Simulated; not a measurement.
YN built on the rocksalt prototype, relaxed with r2SCAN. Space group Fm-3m (No. 225), cubic; a = 4.896 Å in the conventional setting, 14.67 Å³ an atom. Around Y lie 6 N at 2.45 Å; around N lie 6 Y at 2.45 Å.

The axes x, y and z are those of this cell:
```xyz
2
Lattice="0.0000 2.4480 2.4480 2.4480 0.0000 2.4480 2.4480 2.4480 0.0000" Properties=species:S:1:pos:R:3 pbc="T T T"
Y     0.0000    0.0000    0.0000
N     2.4480    2.4480    2.4480
```

Unstrained: r2SCAN gives an indirect gap of 0.582 eV, from Γ to X; the least direct gap is 0.983 eV at X. The HSE06 gap is indirect, 1.094 eV (Γ to X), below the direct gap of 1.561 eV at X. Meshes: r2SCAN 10×10×10, HSE06 6×6×6. Strains are changes of length per length. After each strain the atoms were relaxed again with r2SCAN within the symmetry that the strain leaves, so tilts or polar shifts that break it weren't tested; points keep the names that they have in the unstrained zone. The values are computed, spin-unpolarised, and not measurements.

(1) Apply epitaxial +2.5 % in the xy plane, free normal strain -1.23 %. How far does the gap move, against the unstrained cell?

(2) For epitaxial -2.0 % in the plane normal to [111], how far does the free direction move, and what happens to the gap?

(3) Estimate what uniaxial +4.0 % along z, other directions held does to the gap.

(4) Estimate what uniaxial -4.0 % along x, other directions held does to the gap.

(5) Apply isotropic +5.0 % on every length. How far does the gap move, against the unstrained cell?

(6) Order the strained cells by their HSE06 gap, smallest first.
A. uniaxial -4.0 % along x, other directions held
B. isotropic +5.0 % on every length
C. uniaxial +4.0 % along z, other directions held
D. epitaxial +2.5 % in the xy plane
E. epitaxial -2.0 % in the plane normal to [111]

Answers

(1) r2SCAN: the gap goes from 0.582 to 0.466 eV (-0.116 eV); with r2SCAN the top three valence levels at Γ, degenerate before, become 1+2 from the top over 150 meV. HSE06: the gap goes from 1.094 to 1.013 eV (-0.081 eV). The r2SCAN energy rises by 19.7 meV an atom.

(2) The normal strain at zero normal stress is +0.96 %, 0.48 of the in-plane strain with the sign turned. r2SCAN: the gap goes from 0.582 to 0.473 eV (-0.109 eV); with r2SCAN the top three valence levels at Γ, degenerate before, become 2+1 from the top over 139 meV. HSE06: the gap goes from 1.094 to 0.984 eV (-0.110 eV).

(3) r2SCAN: the gap goes from 0.582 to 0.568 eV (-0.014 eV); with r2SCAN the top three valence levels at Γ, degenerate before, become 2+1 from the top over 137 meV. HSE06: the gap goes from 1.094 to 1.099 eV (+0.005 eV). The r2SCAN energy rises by 21.0 meV an atom.

(4) r2SCAN: the gap goes from 0.582 to 0.275 eV (-0.307 eV); with r2SCAN the top three valence levels at Γ, degenerate before, become 1+2 from the top over 218 meV. HSE06: the gap goes from 1.094 to 0.822 eV (-0.272 eV). The r2SCAN energy rises by 28.9 meV an atom.

(5) r2SCAN: the gap goes from 0.582 to 0.775 eV (+0.193 eV). HSE06: the gap goes from 1.094 to 1.284 eV (+0.190 eV). The r2SCAN energy rises by 150.0 meV an atom.

(6) A (0.82 eV), E (0.98 eV), D (1.01 eV), C (1.10 eV), B (1.28 eV).

The meshes of the hybrids are coarse, so their gaps aren't converged to the digits shown.

The splittings at Γ are without spin-orbit coupling, which regroups them where it is of like size or larger.

Wall-clock times with 2 atoms in the input: r2SCAN single point (6 runs), 2.8 to 4.2 s each; HSE06 single point (6 runs), 40 to 52 s each. They ran on 2 threads (processor not recorded). This isn't a like-for-like benchmark. The program was a development build.
